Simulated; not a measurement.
# Cutoff convergence: LaS

System: LaS (rock salt type, first atom moved by 0.06 Å along [111]), 2 atoms in the cell.

```yaml
crystal:
  lattice:
    - [0.00000, 2.94000, 2.94000]
    - [2.94000, 0.00000, 2.94000]
    - [2.94000, 2.94000, 0.00000]
  atoms:
    - { symbol: La, position: [0.00589, 0.00589, 0.00589] }
    - { symbol: S, position: [0.50000, 0.50000, 0.50000] }
```
Lattice in Å, positions in fractions of it.

These are results of HSE06, plane waves, PAW datasets (generated soft set 1), not measurements.

Exchange singularity: Wigner-Seitz; k-mesh 4×4×4 Γ-centred; Fermi–Dirac smearing of 0.1 eV; no spin polarisation; no spin–orbit coupling.

```tsv
cutoff (eV)	E − E(top) (meV/atom)	pressure at fixed basis (GPa)	corrected pressure (GPa)	rms force change (meV/Å)
280	61.5	-3.19	-0.65	2.6
300	30.0	-2.10	-0.73	0.7
320	14.5	-1.46	-0.68	1.4
340	7.0	-1.12	-0.75	0.2
380	1.8	-0.84	-0.78	0.2
420	0.9	-0.81	-0.78	0.2
480	0.4	-0.80	-0.78	0.2
560	0.0	-0.79	-0.78	0.0
```

Against the 560 eV run, total energies lie within 1 meV/atom from 420 eV on. Forces lie within 10 meV/Å (rms) from 280 eV on. The pressure at a fixed basis moves by -2.40 GPa at 280 eV.

The k-mesh is coarse, so these values belong to this mesh and can lie far from the converged ones.

Cost: of two of the runs behind this (inputs of 2 atoms), the shorter took 20 s of wall time and the longer 24 s, on one thread (processor not recorded). Launch command: `dft run input.yaml --threads 1`. The hosts were shared with other jobs. The program was a development build.
